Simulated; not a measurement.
**Which functional gives which lattice for LuSi2Ru2?**

Starting cell:

Space group I4/mmm (No. 139). a = 4.131 Å, b = 4.131 Å, c = 9.412 Å, α = 90.00°, β = 90.00°, γ = 90.00°
```
atom  site  symmetry       x       y       z
  Lu    2a     4/mmm  0.0000  0.0000  0.0000
  Ru    4d      -4m2  0.0000  0.5000  0.2500
  Si    4e       4mm  0.0000  0.0000  0.3710
```

Plane waves and PAW, scalar-relativistic (no spin–orbit coupling), 8×8×8 k-mesh. No spin polarisation. In the setting of the table the starting cell (space group I4/mmm) has 5.539 × 5.539 × 5.539 Å, angles 136.2 / 136.2 / 63.7°. Each functional was followed to zero pressure with shape and atoms relaxed, then fitted over four more volumes within ±4 % of it.

Question: What cell, stiffness and gap does each give?

Answer: 
```json
{"functional": "RPBE", "V0 (Å³/atom)": "16.68", "cell": "5.613 × 5.613 × 5.613 Å, angles 136.3 / 136.3 / 63.6°", "B0 (GPa)": "151", "B′ from the pressures": "4.8", "gap on the mesh": "zero (metallic on this mesh)", "cutoff (eV)": "420"}
{"functional": "LDA", "V0 (Å³/atom)": "15.54", "cell": "5.479 × 5.479 × 5.479 Å, angles 136.2 / 136.2 / 63.6°", "B0 (GPa)": "180", "B′ from the pressures": "4.7", "gap on the mesh": "zero (metallic on this mesh)", "cutoff (eV)": "420"}
{"functional": "BLYP", "V0 (Å³/atom)": "17.03", "cell": "5.633 × 5.633 × 5.633 Å, angles 136.0 / 136.0 / 64.0°", "B0 (GPa)": "139", "B′ from the pressures": "5.1", "gap on the mesh": "zero (metallic on this mesh)", "cutoff (eV)": "420"}
```

The volumes span 9.6 %, from LDA to BLYP, and the stiffness falls as the cell grows.

Caveats: the cell was built on a prototype listed for this compound, which may not be its ambient form.

Points behind the fit for BLYP:

```json
{"V (Å³/atom)": "16.349", "E − Emin (meV/atom)": "12.88", "P (GPa)": "6.33"}
{"V (Å³/atom)": "16.690", "E − Emin (meV/atom)": "3.08", "P (GPa)": "2.98"}
{"V (Å³/atom)": "17.031", "E − Emin (meV/atom)": "0.00", "P (GPa)": "0.03"}
{"V (Å³/atom)": "17.371", "E − Emin (meV/atom)": "2.84", "P (GPa)": "-2.61"}
{"V (Å³/atom)": "17.712", "E − Emin (meV/atom)": "10.92", "P (GPa)": "-4.92"}
```

LDA gives the smallest and stiffest cell, BLYP the largest and softest, with RPBE between them in both respects. This is the familiar overbinding of LDA set against gradient corrections that favour inhomogeneous density and so weaken bonds. RPBE does this through its strong exchange enhancement, while BLYP probably expands the lattice further because its correlation part does not recover the uniform electron gas, a poor starting point for a metal with delocalised d electrons. The lower bulk modulus follows largely from the longer, weaker bonds. The cell angles barely change, so the functionals disagree mainly about overall scale and much less about the shape of the tetragonal cell.

The absence of a gap is no independent finding for each functional: the primitive cell holds one formula unit with an odd number of electrons, so a calculation with spin-paired bands must leave at least one partly filled. The ordering of the volumes does not by itself show which functional is most accurate here; that would take a measured lattice and compressibility.

Wall times with 5 atoms in the input, where recorded: LDA fixed-volume relaxation (6 runs), 6.8 to 7.8 s each; RPBE fixed-volume relaxation (6 runs), 5.3 to 8 s each; BLYP fixed-volume relaxation (6 runs), 4.2 to 9.7 s each. They ran on 8 threads of Arm Neoverse V2. Launch command: `dft run input.yaml --threads 8 --pin off --max-ram 12288MiB --backend cpu --events-out ev --progress --plain --runs-dir out`. This isn't a like-for-like benchmark. The hosts were shared, and the program was a development build.
